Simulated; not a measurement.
**Slab of rocksalt SrTe (100), 1 layer**

The slab is cut from the rocksalt crystal, which needn't be the stable phase, as relaxed on PAW files (36.09 Å³/atom), with 16 Å of vacuum and a dipole correction:

```
CELL_PARAMETERS angstrom
4.67362 0.00000 0.00000
0.00000 4.67362 0.00000
0.00000 0.00000 16.00000
ATOMIC_POSITIONS crystal
Sr 0.25000 0.25000 0.50000
Te 0.75000 0.75000 0.50000
```

Level of theory: DFT with PBEsol, scalar-relativistic, in the program; a Γ-centred 8×8×1 k mesh, Fermi–Dirac smearing of 0.08 eV, no spin polarisation. LAPW: all electrons, basis error target 1 meV/atom; PAW: frozen-core files, cutoff 420 eV.

The bulk energy comes from a cell in the slab's orientation on a 8×8×6 mesh. The surface energy is (E(slab) − N·E(bulk))/2A at zero smearing, the mean of both faces; thin slabs carry quantum-size effects.

Spin–orbit coupling is left out, which matters for the heavy atoms. The PAW files were made under PBE. The cell is 1×1, so reconstructions are forbidden, and in slabs of four or five layers the relaxations can be far larger than at a real surface.

Task: As cut, the LAPW slab lies 1.065 eV above 2 atoms of bulk. What surface energy is that?

Result: Over two faces of 21.84 Å² it is 24.4 meV/Å², and times 16.02 J/m² per eV/Å² that gives γ = 0.390 J/m².

| method | γ as cut (J/m²) |
| --- | --- |
| LAPW | 0.390 |

Task: Where do the band edges lie?

Result: On the k mesh: gap 2.23 eV, valence top 4.45 eV below the vacuum level.

Task: What changes if the vacuum is set to 11 Å?

Result: LAPW then gives: gap 2.23 eV, valence top 4.45 eV below the vacuum level; PAW: gap 2.23 eV, valence top 4.45 eV below the vacuum level. The program warns that the vacuum is too thin.

Task: What changes if relativity is switched off, at the same positions?

Result: LAPW then gives: gap 2.14 eV, valence top 4.51 eV below the vacuum level.

Run times: 7 timed runs behind this (inputs of 2 to 4 atoms) took 3.5 to 27 s of wall time each (median 8.9 s), on one thread of Intel Xeon 6975P-C (Granite Rapids). Launch command: `dft run input.yaml --threads 1 --pin off --max-ram 3584MiB --backend cpu --events-out ev --progress --plain --runs-dir out`. The hosts were shared, so the times are rough. The program was a development build.
